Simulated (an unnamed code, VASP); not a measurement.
## MoH4 in VASP and in the unnamed code

```
H Mo
1.0
    -2.53719    2.53719    2.53719
     2.53719   -2.53719    2.53719
     2.53719    2.53719   -2.53719
H Mo
4 1
Cartesian
  1.8935 1.8935 -1.8935
  -1.8935 1.8935 1.8935
  1.8935 -1.8935 1.8935
  0.6437 0.6437 0.6437
  0.0000 0.0000 0.0000
```

Change from the starting cell: species swapped into the H4C type (I-43m, No. 217).

Alike in both runs: task relaxation of cell and atoms; functional PBE; k mesh 6 × 6 × 6; occupations gaussian, width 0.1 eV; no spin polarisation.

|  | VASP | unnamed code |
| --- | --- | --- |
| version | VASP 6.6.1 | unnamed code |
| potentials or method | VASP PAW PBE potentials, release 64 (H, Mo_sv) | scalar-relativistic, plane waves, PAW |
| plane-wave cutoff (eV) | 600 | 420 |
| valence electrons in the cell | 18 | 18 |

```tsv
	VASP	unnamed code	unnamed code less VASP
gap on the k mesh at the Fermi level, each at its own relaxed structure (eV)	none	none	-
relaxed volume (Å³/atom)	7.34	7.32	-0.028
relaxed cell length with the largest relative difference (Å)	3.627	3.622	-0.0046
energy change over the relaxation (meV/atom)	-4619	-4641	-22.7
```

A gap of «none» marks a metal or a gap that the smearing closes.

Caveats: the volume moved by over 15 % (VASP).

Run times:

- unnamed code: 17 s of wall time on 1 thread of an Arm Neoverse V2, started by `dft run input.yaml --threads 1 --pin off --max-ram 2048MiB --backend cpu --events-out ev --progress --plain --runs-dir out`.

Each run was timed once on a shared host, so it is rough. The unnamed code's time covers its whole relaxation, of 14 steps. The unnamed code was a development build. These times show the scale of the cost.
